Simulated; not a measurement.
## CsMnS₂: settings compared

The command:

```bash
dft run input.yaml --threads 1 --pin off --max-ram 2560MiB --backend cpu --events-out ev --progress --plain --runs-dir out
```

input.yaml:

```yaml
crystal:
  lattice:
    - [3.65158165, 6.00583954, 0.0]
    - [3.65158165, -6.00583954, 0.0]
    - [2.26849337, 0.0, -5.34422839]
  atoms:
    - { symbol: Mn, position: [0.9967, 0.0033, 0.75] }
    - { symbol: Mn, position: [0.0033, 0.9967, 0.25] }
    - { symbol: Cs, position: [0.3547, 0.6453, 0.75] }
    - { symbol: Cs, position: [0.6453, 0.3547, 0.25] }
    - { symbol: S, position: [0.28, 0.08, 0.908] }
    - { symbol: S, position: [0.92, 0.72, 0.592] }
    - { symbol: S, position: [0.72, 0.92, 0.092] }
    - { symbol: S, position: [0.08, 0.28, 0.408] }
  symmetry: { tolerance: 0.0003 }
kpoints:
  mp_grid: { grid: [3, 3, 4], shift: [0, 0, 0] }
magnetization:
  spin_polarized: false
scf:
  occupations: { method: methfessel_paxton, width: 0.1929 }
hamiltonian:
  pseudopotentials: { kind: paw }
  xc: r2scan
  hubbard:
    projectors: all-electron-ortho-atomic
    sites: [{ species: Mn, l: d, u_eff: 5.85 }]
basis:
  ecutwfc: 500
output:
  forces: true
  stress: true
  eigenvalues: true
  write_density: true
  write_potential: true
  elf: true
  volumetric_format: npy
```

Origin of the cell: a known structure type with other elements, at an estimated volume, so it need not be a known compound.

Output of this run (shortened):

```
SCF iter   1: F=—  HF=-22798.404650 eV  Δρ=1.17e-1  dr2=5.07e1  dr2_τ=7.92e-1
SCF iter   2: F=—  HF=-22802.122928 eV  S|Δr|=    0.00e0  Δρ=1.55e-1  dr2=5.42e1  dr2_τ=1.04e0  defer=10
SCF iter   3: F=—  HF=-22796.115367 eV  S|Δr|=    0.00e0  Δρ=5.13e-2  dr2=4.20e0  dr2_τ=2.11e-1
SCF iter   4: F=—  HF=-22797.592495 eV  S|Δr|=    0.00e0  Δρ=2.45e-2  dr2=7.42e-1  dr2_τ=1.62e-2  defer=2
SCF iter   5: F=—  HF=-22799.744684 eV  S|Δr|=    0.00e0  Δρ=3.11e-2  dr2=2.23e0  dr2_τ=3.18e-2  defer=18
[… 6 lines left out …]
SCF iter  12: F=—  HF=-22800.378512 eV  S|Δr|=    0.00e0  Δρ=1.82e-4  dr2=7.86e-5  dr2_τ=8.89e-7  defer=21
SCF iter  13: F=—  HF=-22800.378469 eV  S|Δr|=    0.00e0  Δρ=3.07e-5  dr2=2.40e-6  dr2_τ=4.79e-8  defer=21
SCF iter  14: F=—  HF=-22800.378472 eV  S|Δr|=    0.00e0  Δρ=2.85e-5  dr2=1.99e-6  dr2_τ=1.68e-8  defer=21
SCF iter  15: F=—  HF=-22800.378473 eV  S|Δr|=    0.00e0  Δρ=1.37e-5  dr2=2.87e-7  dr2_τ=4.58e-9  defer=21
SCF iter  16: F=-22800.378473 eV  HF=-22800.378473 eV  S|Δr|=    0.00e0  Δρ=6.94e-6  dr2=5.98e-8  dr2_τ=2.31e-9
SCF 1 converged in 16 iterations: F = -22800.378473 eV  dr2 = 5.98e-8
SCF converged after 16 iterations
Stability not checked: this state was not tested for a lower state beside it, because cold or Methfessel-Paxton smearing, or corrected tetrahedra, fill the levels in a way that the test cannot read (fill_not_monotonic; […]
Free energy (F): -22800.378473 eV
Harris-Foulkes:  -22800.378473 eV  (|F-HF|=4.15e-8)
Internal energy: -22800.378473 eV  (E = F + TS)
E sigma→0 (E₀):  -22800.378473 eV
Entropy (-TS):   0.000000 eV (0.000 meV/atom)
Fermi energy:    5.379119 eV
--- Per-component energies (eV) ---
  E_band       = -940.167174
  E_kinetic    = 1319.962134
  E_local      = -8486.866934  (includes V_loc(G=0)·N_el)
  E_nonlocal   = 658.774967
  E_hartree    = 3595.269797
  E_xc         = -912.584168
  E_vxc        = -977.519147  (∫ρ·V_xc dr)
  E_hubbard    = 6.853768  (on-site DFT+U / exact-exchange correction)
  E_vhub       = -18.314469  (the Hubbard potential's part of the band-sum identity)
  E_paw        = -15241.277229  (= ΣΔE_a)
  E_vpaw       = -679.940240  (= ΣTr[D̂ρ^β])
  E_aug_tail   = -0.000005  (compensation charges beyond the density's cutoff)
  E_vtau       = 53.211026  (kinetic-family band-sum trace: ∫τ·v_τ [+ j·A + Jᵃ·Aᵃ] dr)
  E_ewald      = -3739.605410
  E_core_change = -0.905395  (= ΣΔE_core)
  E_smearing   = 0.000000  (= −TS)
[… 7 lines left out …]
  atom   5  S      0.008519     0.048029     0.116529
  atom   6  S     -0.008519     0.048029    -0.116529
  atom   7  S     -0.008519    -0.048029    -0.116529
  atom   8  S      0.008519    -0.048029     0.116529
  max |Σ_I F_I| component: 1.39e-17 eV/Å
--- Stress (GPa, compression-positive) ---
        1.224629       0.000000       0.241282
        0.000000       1.370978       0.000000
        0.241005       0.000000       1.604341
  P = ⅓ Tr σ = 1.4000 GPa (14.000 kbar)
Occupation matrices written to <dir>
```

The same input was run again with these changes:

1. `scf.lower_state_search` default → "off"
2. `kpoints.mp_grid.grid` [3, 3, 4] → [4, 4, 5]; `hamiltonian.hubbard` { projectors: all-electron-ortho-atomic, sites: [{ species: Mn, l: d, u_eff: 5.85 }] } → { sites: [{ species: Mn, l: d, u_eff: 1.0 }], double_counting: fll }
3. `kpoints.mp_grid.shift` [0, 0, 0] → [0.5, 0.5, 0.5]
4. `scf.n_extra_bands` default → 16; `magnetization` { spin_polarized: false } → { spin_polarized: true } (starts: random); typed moments: Mn1 -1, Mn2 4, Cs3 4, Cs4 -1, S5 -4, S6 -0.5, S7 1, S8 -2

```csv
run,end,SCF iterations,P (GPa),max force component (eV/Å),gap on mesh (eV),moment (μB),ΔE(σ→0) (meV/atom)
base,converged,16,1.40,0.147,1.55,–,0
1,converged,16,1.40,0.147,1.55,–,0.00
2,converged,20,-2.93,0.901,–,–,–
3,converged,17,1.40,0.147,1.64,–,0.01
4,converged,27,7.05,1.463,–,0.00,-853.79
```

Energies are compared only where functional, datasets, charge and starting cell are the same.

Caveats of the base run: wide smearing.

Run 2: no spin polarisation, so a magnetic state may lie lower.
Run 4: one start, so the magnetic state may not be the lowest; the k mesh is coarse if the cell is a metal; typed moments were cut to what the open shells hold.

Time of the base run: 41 s on 1 thread of Arm Neoverse V2, with other jobs on the host, peak memory 1.2 GiB, from the program's own first density.
